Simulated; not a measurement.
These are results of DFT PBE, scalar-relativistic, plane waves, PAW, not measurements. All cells share a 420 eV cutoff and Γ-centred k meshes spaced at most about 0.3 Å⁻¹ (about 0.25 or finer for metals, 2π included). Collinear spin in cells that started with moments and kept them past the coarse steps, no spin elsewhere.

These are static total energies at zero pressure. All come from trial cells, and lower structures may exist.

Problem. Order these relaxed structures of Ta3TiN4 by energy, lowest first, with the energy over the lowest of them.
A.

```cif
data_structure
_symmetry_space_group_name_H-M 'P-6m2'
_symmetry_Int_Tables_number 187
_cell_length_a 5.8745
_cell_length_b 5.8745
_cell_length_c 2.8551
_cell_angle_alpha 90.000
_cell_angle_beta 90.000
_cell_angle_gamma 120.000
_cell_volume 85.33
loop_
_atom_site_label
_atom_site_type_symbol
_atom_site_symmetry_multiplicity
_atom_site_Wyckoff_symbol
_atom_site_fract_x
_atom_site_fract_y
_atom_site_fract_z
_atom_site_occupancy
Ti1 Ti 1 f 0.66667 0.33333 0.50000 1
Ta1 Ta 3 k 0.16817 0.33634 0.50000 1
N1 N 1 a 0.00000 0.00000 0.00000 1
N2 N 3 j 0.99906 0.49953 0.00000 1
```

B.

```cif
data_structure
_symmetry_space_group_name_H-M 'P-3m1'
_symmetry_Int_Tables_number 164
_cell_length_a 2.9236
_cell_length_b 2.9236
_cell_length_c 11.5260
_cell_angle_alpha 90.000
_cell_angle_beta 90.000
_cell_angle_gamma 120.000
_cell_volume 85.32
loop_
_atom_site_label
_atom_site_type_symbol
_atom_site_symmetry_multiplicity
_atom_site_Wyckoff_symbol
_atom_site_fract_x
_atom_site_fract_y
_atom_site_fract_z
_atom_site_occupancy
Ti1 Ti 1 b 0.00000 0.00000 0.50000 1
Ta1 Ta 1 a 0.00000 0.00000 0.00000 1
Ta2 Ta 2 c 0.00000 0.00000 0.25650 1
N1 N 2 d 0.33333 0.66667 0.12687 1
N2 N 2 d 0.33333 0.66667 0.61814 1
```

C.

```cif
data_structure
_symmetry_space_group_name_H-M 'Cmmm'
_symmetry_Int_Tables_number 65
_cell_length_a 6.1965
_cell_length_b 8.7470
_cell_length_c 3.0974
_cell_angle_alpha 90.000
_cell_angle_beta 90.000
_cell_angle_gamma 90.000
_cell_volume 167.88
loop_
_atom_site_label
_atom_site_type_symbol
_atom_site_symmetry_multiplicity
_atom_site_Wyckoff_symbol
_atom_site_fract_x
_atom_site_fract_y
_atom_site_fract_z
_atom_site_occupancy
Ti1 Ti 2 d 0.00000 0.00000 0.50000 1
Ta1 Ta 4 e 0.25000 0.25000 0.00000 1
Ta2 Ta 2 c 0.50000 0.00000 0.50000 1
N1 N 4 g 0.24345 0.00000 0.00000 1
N2 N 4 j 0.50000 0.25377 0.50000 1
```

Solution. A (0 meV/atom), C (104 meV/atom), B (139 meV/atom). Forms: A Ti and Ta ordered on tungsten carbide sites, P-6m2; C Ti and Ta ordered on rock salt sites, Cmmm; B P-3m1. Counting N atoms around Ta and Ti (those within 1.25 times the shortest such distance or 1.15 times the sum of covalent radii, 1.27 where that leaves under three): A has Ta 6, Ti 6; C has Ta 6, Ti 6; B has Ta 6, Ti 6.

These runs have no spin–orbit coupling, which can matter for Ta. Cells relaxed within their symmetry can be saddle points. Some candidate types were left out of the draw beforehand, so a known form may be missing.

Timing: 3 of the runs behind this (PBE cell relaxation; inputs of 8 atoms) took 3.3 to 7.4 min of wall time each, on one thread of Intel Xeon at 2.5 GHz (Skylake/Cascade Lake). Launch command: `dft run input.yaml --threads 1 --pin off --max-ram 2560MiB --backend cpu --events-out ev --progress --plain --runs-dir out`. The hosts were shared, so the times are rough. The program was a development build.
